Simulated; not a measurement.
**Run, LaSnF₆**

The input, for the program (plane waves, PAW):

```yaml
crystal:
  lattice:
    - [5.5606, 0.0, 0.0]
    - [-2.7803, 4.815628, 0.0]
    - [-2.7803, 1.605209, 4.946159]
  atoms:
    - { symbol: F, position: [0.421, 0.981, 0.249] }
    - { symbol: F, position: [0.019, 0.191, 0.249] }
    - { symbol: F, position: [0.809, 0.579, 0.249] }
    - { symbol: F, position: [0.579, 0.019, 0.751] }
    - { symbol: F, position: [0.981, 0.809, 0.751] }
    - { symbol: F, position: [0.191, 0.421, 0.751] }
    - { symbol: La, position: [0.5, 0.5, 0.5] }
    - { symbol: Sn, position: [0.0, 0.0, 0.0] }
  symmetry: { tolerance: 0.0003 }
kpoints:
  mp_grid: { grid: [6, 6, 6], shift: [0, 0, 0] }
  band_path:
    path:
      - [0.0, 0.0, 0.0]
      - [0.0, 0.0, -0.5]
      - [-0.26311746, -0.26311746, -0.5]
      - [-0.26311746, -0.47376508, -0.23688254]
      - [-0.5, 0.0, 0.0]
      - [0.0, 0.0, 0.0]
      - [-0.36844127, -0.36844127, 0.0]
      - [-0.26311746, -0.36844127, -0.36844127]
      - [0.0, -0.5, -0.5]
      - [0.0, 0.0, 0.0]
    npoints: 6
magnetization:
  spin_polarized: false
scf:
  occupations: { method: fermi_dirac }
  lower_state_search: "off"
  max_iter: 200
hamiltonian:
  pseudopotentials: { kind: paw }
  xc: r2scan
basis:
  ecutwfc: 500
  fft_grid_basis: typed
output:
  forces: true
  stress: true
  eigenvalues: true
  bader: true
  populations: true
  elf: true
  write_potential: true
  volumetric_format: npy
  dos:
    e_range: [-12, 8]
    de: 0.05
    projected: { site_lists: { F: [F], La: [La], Sn: [Sn] } }
checkpoint:
  read: saved_state
```

The saved state is an earlier solution for the same cell, perhaps on another mesh. 

Parts of the output:

```
SCF iter   1: F=-17169.8803 eV  Δρ=1.25e-3  dr2=3.04e-4  dr2_τ=4.57e-4
SCF iter   2: F=-17169.8805 eV  Δρ=2.47e-4  dr2=5.11e-5  dr2_τ=3.15e-6
SCF iter   3: F=-17169.8806 eV  Δρ=1.13e-4  dr2=2.39e-5  dr2_τ=6.39e-7
SCF iter   4: F=-17169.8806 eV  Δρ=9.18e-5  dr2=1.09e-5  dr2_τ=3.91e-7
SCF iter   5: F=-17169.8806 eV  Δρ=3.40e-5  dr2=1.50e-6  dr2_τ=5.60e-8
SCF iter   6: F=-17169.8806 eV  Δρ=8.25e-6  dr2=6.25e-8  dr2_τ=5.46e-9
Free energy (F): -17169.8806 eV
Harris-Foulkes:  -17169.8806 eV  (|F-HF|=3.78e-8)
Internal energy: -17169.7713 eV  (E = F + TS)
E sigma→0 (E₀):  -17169.8260 eV
Entropy (-TS):   -0.1092 eV (-13.655 meV/atom)
Fermi energy:    7.1670 eV
--- Per-component energies (eV) ---
  E_band       = -486.7677
  E_kinetic    = 1617.3105
  E_local      = -5293.7919  (includes V_loc(G=0)·N_el)
  E_nonlocal   = 499.4908
  E_hartree    = 2215.0741
  E_xc         = -978.4561
  E_vxc        = -957.2365  (∫ρ·V_xc dr)
  E_paw        = -10818.8362  (= ΣΔE_a)
  E_vpaw       = -849.0519  (= ΣTr[D̂ρ^β])
  E_aug_tail   = 0.0062  (compensation charges beyond the density's cutoff)
  E_vtau       = 66.3649  (kinetic-family band-sum trace: ∫τ·v_τ [+ j·A + Jᵃ·Aᵃ] dr)
  E_ewald      = -4411.1842
  E_core_change = 0.6155  (= ΣΔE_core)
  E_smearing   = -0.1092  (= −TS)
--- Stress (GPa, compression-positive) ---
       -5.9132       0.0000       0.0000
        0.0000      -5.9132       0.0000
        0.0000       0.0000      -1.0700
  P = ⅓ Tr σ = -4.2988 GPa (-42.988 kbar)
--- Löwdin populations: 8 sites ---
  site symbol       q [e]
     0      F      7.5022
     1      F      7.5022
     2      F      7.5022
     3      F      7.5022
     4      F      7.5022
     5      F      7.5022
     6     La      9.4160
     7     Sn     12.3650
  spilling = 0.0031 (of n_electrons = 67.0000)
--- Bader charges: 8 sites ---
  site symbol  charge [e]  shift [e]
     0      F     -0.7831     0.0010
     1      F     -0.7831     0.0010
     2      F     -0.7831     0.0010
     3      F     -0.7831     0.0010
     4      F     -0.7831     0.0010
     5      F     -0.7831     0.0010
     6     La      2.4203     0.0000
     7     Sn      2.2781     0.0059
```

Origin: a known structure type with other elements, at an estimated volume, so it need not be a known compound. Caveats: many states at the Fermi level without spin polarisation, so a magnetic state may lie lower; f levels without a U or exact exchange are poorly placed.

The run behind this (8 atoms in its input) needed 91 s on one thread (processor not recorded). The program was a development build.
